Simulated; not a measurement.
# Two states of CuO

```
Cu O
1.0
     4.25467    2.12734    2.12734
     2.12734    4.25467    2.12734
     2.12734    2.12734    4.25467
Cu O
2 2
Direct
  0.00000 0.00000 0.00000
  0.50000 0.50000 0.50000
  0.25000 0.25000 0.25000
  0.75000 0.75000 0.75000
```

Single point with PBE, with U_eff = 3.83 eV on Cu d (all-electron-ortho-atomic projectors). Cutoff 420 eV, PAW datasets, 7×7×7 Γ-centred k mesh, fermi-dirac filling (width 0.1 eV).

State A: no moments (collinear spin). State B: Cu1 up, Cu2 up (collinear spin).

**Question.** Which state is lower, and how do they differ?

**Answer.** State B is lower by 7.8 meV an atom at zero smearing; in free energy at this smearing B lies -4.6 meV an atom from A. So small a gap isn't resolved on this mesh where a state is a metal.

```
state  free energy (meV/atom)  largest moment in a small sphere (μB)  net moment (μB/cell)  gap on mesh (eV)  pressure (GPa)  largest force (eV/Å)
    A                     4.6                                   0.00                  0.00             metal             0.8                  0.00
    B                     0.0                                   0.33                  1.15             metal             1.3                  0.00
```

Origin: a known structure type with other elements, at an estimated volume, so it need not be a known compound. Caveats: the k mesh is coarse if the cell is a metal.

Time and hardware: of two timed runs behind this (inputs of 4 atoms), the shorter needed 43 s of wall time and the longer 61 s, on one thread (processor not recorded). The program was a development build.
